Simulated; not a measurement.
# FeBO₃: Fe-57 Mössbauer parameters

Cell: an entry of the Crystallography Open Database (COD) whose atoms were relaxed with PBE, the cell held.

```yaml
crystal:
  lattice:
    - [2.31300, 1.33541, 4.83100]
    - [-2.31300, 1.33541, 4.83100]
    - [0.00000, -2.67082, 4.83100]
  atoms:
    - { symbol: Fe, position: [0.00000, 0.00000, 0.00000] }
    - { symbol: Fe, position: [0.50000, 0.50000, 0.50000] }
    - { symbol: B, position: [0.25000, 0.25000, 0.25000] }
    - { symbol: B, position: [0.75000, 0.75000, 0.75000] }
    - { symbol: O, position: [0.54798, 0.95202, 0.25000] }
    - { symbol: O, position: [0.25000, 0.54798, 0.95202] }
    - { symbol: O, position: [0.95202, 0.25000, 0.54798] }
    - { symbol: O, position: [0.45202, 0.04798, 0.75000] }
    - { symbol: O, position: [0.75000, 0.45202, 0.04798] }
    - { symbol: O, position: [0.04798, 0.75000, 0.45202] }
```

Sites (sets of like atoms) are named by element and the number of their first atom in this list.

Method: Kohn–Sham DFT, PBE+U (U = 4.0 eV on Fe d), plane waves and PAW, scalar-relativistic, collinear spin, 420 eV cutoff, Γ-centred 12×12×12 k-points, Fermi–Dirac smearing 0.05 eV. Start moments as typed (μB): 5 -5 0 0 0 0 0 0 0 0 by atom. The program fits them to the shells of the files, so those used differ somewhat.

Isomer shifts (against α-Fe) follow from the electron density at the nucleus, δ = α(ρ − ρ₀), with α = -0.366 mm s⁻¹ a₀³ and ρ₀ = 14904.00 a₀⁻³ from a line fitted to 10 measured compounds at this level of theory (rms miss 0.11 mm/s). ΔE_Q = ½eQV_zz(1 + η²/3)^½ with Q = 0.160 b for the 14.4 keV state. B_c is the Fermi-contact field along the atom's own moment; orbital and dipolar fields are not included.

Q: What would the Fe-57 spectrum's parameters be?

A: 

```csv
site,atoms,first shell,ρ − ρ₀ (a₀⁻³),δ (mm/s),ΔE_Q (mm/s),η,|m| (μB),B_c (T)
Fe,"1, 2",6 O at 2.03 Å,-1.14,0.42,-0.36,0.00,3.95,-34.8
```

The shift of Fe is typical of high-spin Fe(III).

At this cell the PBE+U pressure is 8 GPa, so with PBE+U the cell would grow if it were relaxed. With these PAW files V_zz is typically within 2 to 3 % of all-electron values, but misses above 10 % occur on Fe. The magnetic order is the one that the run reached from its start moments, not necessarily the measured one. Semilocal functionals underestimate the core's spin polarisation, so contact fields of ionic iron come out too small in magnitude.

Run time: the run behind this (10 atoms in its input) took 2.4 min (wall time) on 4 threads of Intel Xeon Platinum 8259CL (Skylake/Cascade Lake), with a peak memory of 2.6 GiB. Command: `dft run input.yaml --threads 4 --pin off --max-ram 10240MiB --backend cpu --events-out ev --progress --plain --runs-dir out`. The host was shared, so the time is rough. The program was a development build.
